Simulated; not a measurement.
PtS₂ in the CdCl2 structure, relaxed with r2SCAN+rVV10, was run under altered settings. All numbers are computed, without spin polarisation but where a row says otherwise.

```yaml
crystal:
  lattice:
    - [1.76444, 1.01870, 5.52305]
    - [-1.76444, 1.01870, 5.52305]
    - [0.00000, -2.03740, 5.52305]
  atoms:
    - { symbol: Pt, position: [0.00000, 0.00000, 0.00000] }
    - { symbol: S, position: [0.25830, 0.25830, 0.25830] }
    - { symbol: S, position: [0.74170, 0.74170, 0.74170] }
```

The base run's other keys:
```yaml
kpoints:
  mp_grid: { grid: [4, 4, 4] }
hamiltonian:
  xc: hse06
scf:
  occupations: { method: fixed }
  n_extra_bands: 4
```

It takes 18 iterations with 1171 plane waves at 420 eV and 13 k points, and leaves a mean stress of -0.82 GPa. The gap over this mesh is 1.756 eV.

Outcomes, with energy and stress as changes against the base:
```tsv
setting	outcome	ΔF (meV/atom)	Δ mean stress (GPa)	gap on the mesh (eV)	iterations
PBE hybrid, exx coeff 1.5, omega 0.5 1/Å	refused	–	–	–	–
scf.exx.max_outer_iter: 2	converged	0.0	0.0	1.756	20
PBE hybrid, exx coeff 0.1, omega 0.2078 1/Å	converged	–	+2.6	1.388	15
```
A dash marks a value that wasn't obtained or can't be compared. Stress is positive in compression.

- PBE hybrid, exx coeff 1.5, omega 0.5 1/Å. The program doesn't start. Error: invalid value for `hamiltonian.xc.exx.coeff`: must be finite and in (0, 1]; got 1.5
- PBE hybrid, exx coeff 0.1, omega 0.2078 1/Å. That is 10 % exact exchange, screened with ω = 0.2078 1/Å, against HSE06's 25 % screened at 0.208 1/Å. The mean stress moves by +2.6 GPa and the gap on the mesh by -0.368 eV (to 1.388). Totals of different functionals aren't comparable.

Within 1 meV an atom, 0.1 GPa and 0.005 eV of the base stay: scf.exx.max_outer_iter: 2.

No spin-orbit coupling is included; it can move band edges with weight on the heavy atoms by tenths of an eV.

The stress of a hybrid is loosely converged in these runs.

The meshes of the hybrids are coarse, so their gaps aren't converged to the digits shown.
